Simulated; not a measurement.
The elements of this relaxed trial crystal are hidden behind letters.

```
lattice vectors (Å)
   4.4725    0.0000    0.0000
   0.0000    4.4725    0.0000
   0.0000    0.0000   12.6406
fractional positions
X 0.0000 0.0000 0.2575
X 0.5000 0.5000 0.5000
X 0.0000 0.0000 0.7425
Z 0.5000 0.5000 0.0000
Q 0.5000 0.0000 0.8622
Q 0.0000 0.5000 0.1378
Q 0.5000 0.0000 0.3788
Q 0.0000 0.5000 0.6212
```

The calculation used DFT PBE, scalar-relativistic, plane waves, PAW. The final run on the 8-atom cell used 420 eV, a Γ-centred 6×6×4 mesh, 0.02 eV smearing and no spin polarisation.

| Quantity | Value |
| --- | --- |
| Space group | P-4m2 (No. 115) |
| Conventional cell | a = 4.473 Å, c = 12.641 Å |
| Volume per atom | 31.61 Å³ |
| Density | 4.48 g/cm³ |
| Formation energy | −0.150 eV/atom |
| Gap on the 6×6×4 mesh of the 8-atom cell | 0.72 eV |

Energies are uncorrected and count from the elements' standard states at the same level.

Q: X is a p-block element of period 3, Z is a p-block element of period 5 and Q is a p-block element of period 5. Which elements are they?

A: X = Al, Z = In, Q = Sb, so the formula is Al3InSb4. Density times volume gives a mean mass of 4.48 × 31.61/1.6605 = 85.3 u per atom, and this set has 85.4 u. Around Al on a site of symmetry 2mm lie 4 Sb at 2.70–2.71 Å; In has 4 Sb at 2.83 Å; around Sb on its first site lie 2 Al at 2.70 Å and 2 In at 2.83 Å; 2 more sites not described. Other sets within the hints have nearly the same mass, so mass alone doesn't settle it; this one was computed.

Spin–orbit coupling, which can matter for Sb, is left out. Kohn–Sham gaps at this level usually fall short of measured ones. The missing spin–orbit coupling can work the other way here. A later test with randomly moved atoms came back to the same energy, though modes that don't fit the test's cell weren't probed.

Wall-clock times with 8 atoms in the input, where recorded: PBE single point, 3.6 s; PBE cell relaxation (2 runs), 29 to 62 s each. They ran on one thread of AMD EPYC 9R45 (Zen 5). Launch command: `dft run input.yaml --threads 1 --pin off --max-ram 2560MiB --backend cpu --events-out ev --progress --plain --runs-dir out`. Each time covers all that its run computed. The hosts were shared, so the times are rough. The program was a development build.
